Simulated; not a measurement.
Computed with an electronic-structure code, DFT PBE, scalar-relativistic, plane waves, PAW. Settings: cutoff 420 eV, Γ-centred meshes spaced at most about 0.3 Å⁻¹, and about 0.25 Å⁻¹ or finer for metals (2π included), Gaussian smearing. Collinear spin in cells that started with moments and kept them past the coarse steps, no spin elsewhere.

Temperature and zero-point effects are left out. All come from trial cells, and lower structures may exist.

Problem. Order these relaxed structures of Cr₂B₃ by energy, lowest first, with the energy over the lowest of them.
1.

```xyz
10
Lattice="4.7132 0.0000 0.0000 0.0000 4.7132 0.0000 0.0000 0.0000 4.7132" Properties=species:S:1:pos:R:3 pbc="T T T"
Cr    1.1783    1.1783    1.1783
Cr    1.1783    3.5349    3.5349
Cr    3.5349    3.5349    1.1783
Cr    3.5349    1.1783    3.5349
B     2.3566    0.0000    0.0000
B     2.3566    0.0000    2.3566
B     0.0000    2.3566    0.0000
B     2.3566    2.3566    0.0000
B     0.0000    2.3566    2.3566
B     0.0000    0.0000    2.3566
```

2.

```xyz
5
Lattice="3.8045 0.0000 0.0000 0.0000 3.8045 0.0000 0.0000 0.0000 3.8045" Properties=species:S:1:pos:R:3 pbc="T T T"
Cr    1.9022    1.9022    1.9022
Cr    0.0000    0.0000    0.0000
B     1.9022    0.0000    0.0000
B     0.0000    1.9022    0.0000
B     0.0000    0.0000    1.9022
```

3.

```xyz
5
Lattice="3.5277 0.0000 0.0000 -1.7639 3.0551 0.0000 0.0000 0.0000 4.1022" Properties=species:S:1:pos:R:3 pbc="T T T"
Cr    1.7639    1.0184    3.1385
Cr    0.0000    2.0367    0.9637
B     1.7639    1.0184    1.0804
B     0.0000    2.0367    3.0217
B     0.0000    0.0000    0.0000
```

Solution. 3 (0 meV/atom), 1 (645 meV/atom), 2 (749 meV/atom). Forms: 3 P-3m1, no spin; 1 Pn-3m, moments up to 0.8 μB; 2 Pm-3m, moments up to 3.3 μB. Counting B atoms around Cr (those within 1.25 times the shortest such distance or 1.15 times the sum of covalent radii, 1.27 where that leaves under three; a plus sign parts nearer from farther groups; the shortest distance is added where it exceeds 1.18 times the sum of covalent radii; a slash parts the counts of unlike sites): cell 3 has Cr 5+3; cell 1 has Cr 6; cell 2 has Cr 6/12 from 2.7 Å. Even the lowest lies +0.28 eV/atom against the elements.

Another magnetic order may lie lower. Trial moments died out on the coarse mesh in P-3m1; another magnetic start might hold. Cells relaxed within their symmetry can be saddle points. The part of the Crystallography Open Database at hand lists Cr2B3 in space group No. 63, which no cell shown has. Some types were kept out of the candidates beforehand, so the set may lack a known form.

Wall times, where recorded: PBE single point (5 atoms), 13 s; PBE cell relaxation (3 runs, 5 to 10 atoms), 89 s to 4.6 min each. They ran on one thread of Intel Xeon at 2.5 GHz (Skylake/Cascade Lake). Launch command: `dft run input.yaml --threads 1 --pin off --max-ram 2560MiB --backend cpu --events-out ev --progress --plain --runs-dir out`. Each time covers all that its run computed. The hosts were shared with other jobs. The program was a development build.
